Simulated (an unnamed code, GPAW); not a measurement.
CdI2: GLLB-SC, run from Python

These are simulated results from GPAW 26.7.0, not measurements. The cell was built from a prototype and was relaxed with r2SCAN in plane waves (unnamed code). It may be hypothetical. It is a single sheet, repeated along a and b, with vacuum along c. All runs are without spin polarisation.

In-plane lattice: a = 4.290 Å, b = 4.290 Å, γ = 120.0°; thickness between the outer nuclei 3.43 Å. Around Cd lie 6 I at 3.01 Å; around I lie 3 Cd at 3.01 Å.

GLLB-SC is a model potential. Its fundamental gap is the Kohn-Sham gap plus a derivative discontinuity, which the script evaluates at the band edges among the listed k points. Its total energy isn't variational and serves nothing here.

Input script:

```python
import json
from ase import Atoms
from gpaw import GPAW, PW, FermiDirac

atoms = Atoms(['Cd', 'I', 'I'],
              cell=[[4.2899494, 0.0, 0.0], [-2.1449747, 3.71520516, 0.0], [0.0, 0.0, 30.57326221]],
              scaled_positions=[[0.0, 0.0, 0.294374867], [0.333333333, 0.666666667, 0.350440646], [0.666666667, 0.333333333, 0.238309088]],
              pbc=True)
calc = GPAW(mode=PW(400), xc='GLLBSC', kpts={'size': (6, 6, 1), 'gamma': True},
            occupations=FermiDirac(0.02), maxiter=100, legacy_gpaw=True, txt='gpaw.txt')
atoms.calc = calc
res = {'energy': atoms.get_potential_energy(force_consistent=True)}
res['electrons'] = calc.get_number_of_electrons()
res['k'] = calc.get_ibz_k_points().tolist()
res['levels'] = [calc.get_eigenvalues(kpt=i).tolist() for i in range(len(res['k']))]
points = [[0.0, 0.0, 0.0], [0.5, 0.0, 0.0], [0.333333, 0.333333, 0.0], [-0.09375, 0.0, 0.0], [0.0, 0.5, 0.0]]
bands = calc.fixed_density(kpts=points, symmetry='off', nbands=round(res['electrons']) // 2 + 6, convergence={'bands': -2}, txt='bands.txt')
res['points'] = [bands.get_eigenvalues(kpt=i).tolist() for i in range(len(points))]
homo, lumo = bands.get_homo_lumo()
potential = calc.hamiltonian.xc.response.calculate_discontinuity_potential(homo, lumo)
res['discontinuity'] = bands.hamiltonian.xc.response.calculate_discontinuity(potential)
json.dump(res, open('results.json', 'w'))
print('free energy (eV):', round(res['energy'], 5))
```

Command: `python run.py`.

The log gpaw.txt, trimmed of paths, versions and times, then the last line on the terminal. An iter line gives the energy in eV and the logarithms of the changes of orbitals (plane waves alone) and density (c: converged):

```
___ ___ ___ _ _ _
 |   |   |_  | | | |

 | | | | | . | | | |

 |__ |  _|___|_____|  26.7.0
 |___|_|

Input parameters:
  kpts: {gamma: True,
         size: (6, 6, 1)}
  maxiter: 100
  mode: {ecut: 400.0,
         name: pw}
  occupations: {fixmagmom: False,
                name: fermi-dirac,
                width: 0.02}
  xc: GLLBSC

System changes: positions, numbers, cell, pbc, initial_charges, initial_magmoms

Initialize ...

species:
  Cd:
    name:    Cadmium
    Z:       48.0
    valence: 12
    core:    36
    charge:  0.0  # [|e|]
    compensation charges:
      type: gauss
      rc: 0.38  # [Å]
      lmax: 2
    cutoffs:
      filter: 2.12  # [Å]
      core: 2.62  # [Å]
    projectors
    | kind |    occ | energy [eV] | rcut [Å] |

    |------|--------|-------------|----------|

    |   5s |  2.000 |      -8.047 |    1.191 |

    |   5p |  0.000 |      -3.235 |    1.228 |

    |   4d | 10.000 |     -14.478 |    1.164 |

    |    s |        |      19.165 |    1.191 |

    |    p |        |      23.976 |    1.228 |

    |    d |        |      12.733 |    1.164 |

    Using partial waves for Cd as LCAO basis

  I:
    name:    Iodine
    Z:       53.0
    valence: 7
    core:    46
    charge:  0.0  # [|e|]
    compensation charges:
      type: gauss
      rc: 0.37  # [Å]
      lmax: 2
    cutoffs:
      filter: 2.06  # [Å]
      core: 2.96  # [Å]
    projectors
    | kind |    occ | energy [eV] | rcut [Å] |

    |------|--------|-------------|----------|

    |   5s |  2.000 |     -20.049 |    1.164 |

    |   5p |  5.000 |     -10.166 |    1.164 |

    |    s |        |       7.162 |    1.164 |

    |    p |        |      17.045 |    1.164 |

    |    d |        |       0.000 |    1.164 |

    Using partial waves for I as LCAO basis

Reference energy: -539021.697003  # eV

Spin-paired calculation

Convergence criteria:
 Maximum [total energy] change in last 3 cyles: 0.0005 eV / valence electron
 Maximum integral of absolute [dens]ity change: 0.0001 electrons / valence electron
 Maximum integral of absolute [eigenst]ate change: 4e-08 eV^2 / valence electron
 Maximum number of scf [iter]ations: 100
 (Square brackets indicate name in SCF output, whereas a 'c' in
 the SCF output indicates the quantity has converged.)

Symmetries present (total): 4

  ( 1  0  0)  ( 0 -1  0)  (-1  0  0)  (-1 -1  0)
  ( 0  1  0)  (-1  0  0)  ( 1  1  0)  ( 1  0  0)
  ( 0  0  1)  ( 0  0  1)  ( 0  0  1)  ( 0  0  1)

36 k-points: 6 x 6 x 1 Monkhorst-Pack grid + [1/12,1/12,0.000000]
9 k-points in the irreducible part of the Brillouin zone
       k-points in crystal coordinates                weights
   0:     0.00000000    0.00000000    0.00000000          1/36
   1:     0.16666667    0.00000000    0.00000000          6/36
   2:     0.16666667    0.16666667    0.00000000          6/36
   3:     0.33333333   -0.16666667    0.00000000          0/36
   4:     0.33333333    0.00000000    0.00000000          6/36
   5:     0.33333333    0.16666667    0.00000000          8/36
   6:     0.33333333    0.33333333    0.00000000          2/36
   7:     0.50000000    0.33333333    0.00000000          4/36
   8:     0.50000000    0.50000000    0.00000000          3/36

Wave functions: Plane wave expansion
  Cutoff energy: 400.000 eV
  Number of coefficients (min, max): 8721, 8883
  Pulay-stress correction: 0.000000 eV/Ang^3 (de/decut=0.000000)
  Using FFTW library
  ScaLapack parameters: grid=1x1, blocksize=None
  Wavefunction extrapolation:
    Improved wavefunction reuse through dual PAW basis

Occupation numbers: Fermi-Dirac:
  width: 0.0200  # eV

Eigensolver
   Davidson(niter=2)

Densities:
  Coarse grid: 20*20*144 grid
  Fine grid: 40*40*288 grid
  Total Charge: 0.000000

Density mixing:
  Method: separate
  Backend: msr1
  Linear mixing parameter: 0.05
  old densities: 10
  Width of damping distribution: 1.1
  Damping of long wavelength oscillations: 20

Hamiltonian:
  XC and Coulomb potentials evaluated on a 40*40*288 grid
  Using the GLLBSC Exchange-Correlation functional
  External potential:
    NoExternalPotential

XC parameters: GLLBSC functional being used consists of
  -----------------------------------------------------------------------
  | Weight | Module     | Description                                   |

  -----------------------------------------------------------------------
  |  1.000 | SCREENING  | GGA_X_PBE_SOL with 2 nearest neighbor stencil |

  |  1.000 | RESPONSE   | eps=0.0500 eV                                 |

  |  1.000 | XC         | GGA_C_PBE_SOL with 2 nearest neighbor stencil |

  -----------------------------------------------------------------------

Total number of cores used: 1

Number of atoms: 3
Number of atomic orbitals: 17
Number of bands in calculation: 17
Number of valence electrons: 26
Bands to converge: occupied

... initialized

Initializing position-dependent things.

Density initialized from atomic densities
Creating initial wave functions:
  17 bands from LCAO basis set
Positions:
   0 Cd     0.000000    0.000000    9.000000    ( 0.0000,  0.0000,  0.0000)
   1 I     -0.000000    2.476803   10.714114    ( 0.0000,  0.0000,  0.0000)
   2 I      2.144975    1.238402    7.285886    ( 0.0000,  0.0000,  0.0000)

Unit cell:
           periodic     x           y           z      points  spacing
  1. axis:    yes    4.289949    0.000000    0.000000    20     0.1858
  2. axis:    yes   -2.144975    3.715205    0.000000    20     0.1858
  3. axis:    yes    0.000000    0.000000   30.573262   144     0.2123

  Lengths:   4.289949   4.289949  30.573262
  Angles:   90.000000  90.000000 120.000000

Effective grid spacing dv^(1/3) = 0.2038

iter:   1    -6.981830
iter:   2    -7.033759   -0.86  -1.28
iter:   3    -6.772867   -1.93  -1.15
iter:   4    -6.571751   -2.02  -1.36
iter:   5    -6.512824   -2.45  -1.53
iter:   6    -6.514722   -2.93  -1.66
iter:   7    -6.473185   -3.33  -1.58
iter:   8    -6.458647   -3.62  -1.60
iter:   9    -6.449817   -3.15  -1.68
iter:  10    -6.459309c  -3.37  -1.97
iter:  11    -6.459118c  -3.88  -2.48
iter:  12    -6.460078c  -4.50  -3.05
iter:  13    -6.458911c  -5.01  -3.53
iter:  14    -6.455458c  -5.29  -3.60
iter:  15    -6.456017c  -5.48  -3.49
iter:  16    -6.456145c  -5.81  -4.00
iter:  17    -6.456012c  -6.19  -3.93
iter:  18    -6.455580c  -6.44  -4.32c
iter:  19    -6.455646c  -6.76  -4.24c
iter:  20    -6.455601c  -7.15  -4.96c
iter:  21    -6.455605c  -7.50c -4.88c

Converged after 21 iterations.

Energy contributions relative to reference atoms: (reference = -539021.697003)

Kinetic:       +102.867911
Potential:      -97.312137
External:        +0.000000
XC:             -13.450128
Entropy (-ST):   -0.000000
Local:           +1.438749
SIC:             +0.000000
--------------------------
Free energy:     -6.455605
Extrapolated:    -6.455605

GLLBSC response reference energy: -5.97167 eV (from HOMO)

Showing only first 2 kpts
 Kpt  Band  Eigenvalues  Occupancy
  0    11     -6.00137    2.00000
  0    12     -5.97170    2.00000
  0    13     -2.75065    0.00000
  0    14     -1.09689    0.00000

  1    11     -6.53667    2.00000
  1    12     -5.98066    2.00000
  1    13     -2.38543    0.00000
  1    14     -0.42208    0.00000

Fermi level: -5.18465

Gap: 2.688 eV
Transition (v -> c):
  (s=0, k=0, n=12, [0.00, 0.00, 0.00]) -> (s=0, k=8, n=13, [0.50, 0.50, 0.00])
Direct/indirect transitions are different
Direct gap: 2.868 eV
Transition at: (s=0, k=8, n=12, [0.50, 0.50, 0.00])

free energy (eV): -6.45561
```

The gap in the log is over the mesh alone; results.json adds the listed points. GLLB-SC gives a gap of 3.90 eV (2.685 eV Kohn-Sham over the listed points plus 1.212 eV discontinuity). On the same cell, plane-wave PBE (unnamed code, 12×12×1 k points and the special points) gives a gap of 2.50 eV and r2SCAN a gap of 2.95 eV; on shared hosts these took about 25 and 71 core-seconds on the 3-atom cell. Spin-orbit coupling, left out in all these runs, can cut or reorder the gap by tenths of an eV, up to about 1 eV with Pb or Bi.

Spin-orbit coupling is left out, which matters wherever the heavy atoms make up the band edges.
